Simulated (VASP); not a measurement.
## CsH: single point with PBE

The system is CsH.

```
CELL_PARAMETERS angstrom
3.81309 0.00724 0.00000
0.00724 3.81309 0.00000
0.00000 0.00000 3.81309
ATOMIC_POSITIONS crystal
Cs 0.00000 0.00000 0.00000
H 0.50000 0.50000 0.50000
```

The cell was built by a generator and needn't be a form met in nature.

The cell isn't the ideal one: shear_xy strain +0.4%.

```yaml
Program: VASP 6.6.1
Task: single point
Functional: PBE
Potentials_or_basis: VASP PAW PBE potentials, release 64 (Cs_sv, H)
Cutoff: 520 eV
k_mesh: 6 × 6 × 6
Occupations: fermi-dirac, width 0.02 eV
Spin: no spin polarisation
```

```yaml
Pressure: 0.5 GPa
Band_gap_on_the_k_mesh: 2.64 eV, indirect (least direct gap 2.71 eV)
```

Levels at points of the mesh, in eV from the valence-band top:
| k point | band 2 | band 3 | band 4 | band 5 | band 6 | band 7 | band 8 | band 9 |
| --- | --- | --- | --- | --- | --- | --- | --- | --- |
| (0.00, 0.00, 0.00) | -7.91 | -7.91 | -7.91 | -1.98 | 3.35 | 3.35 | 7.17 | 9.41 |
| (0.50, 0.00, 0.00) | -9.43 | -7.75 | -7.75 | -0.26 | 2.64 | 4.13 | 6.09 | 6.09 |
| (0.50, 0.50, 0.00) | -9.12 | -9.11 | -7.61 | -1.26 | 4.43 | 6.31 | 6.84 | 6.87 |
| (0.00, 0.00, 0.50) | -9.43 | -7.75 | -7.75 | -0.26 | 2.64 | 4.13 | 6.08 | 6.10 |
| (0.50, 0.00, 0.50) | -9.11 | -9.11 | -7.61 | -1.26 | 4.43 | 6.31 | 6.86 | 6.86 |
| (0.50, 0.50, 0.50) | -8.89 | -8.89 | -8.88 | 0.00 | 2.71 | 2.72 | 2.73 | 11.70 |

It took 13 s on 1 thread of Intel(R) Xeon(R) Platinum 8488C (Sapphire Rapids), on a shared host, peak memory 0.17 GiB.

Caveat: spin-orbit coupling is left out, which moves the levels of the heavy elements. A k mesh can miss the band edges.
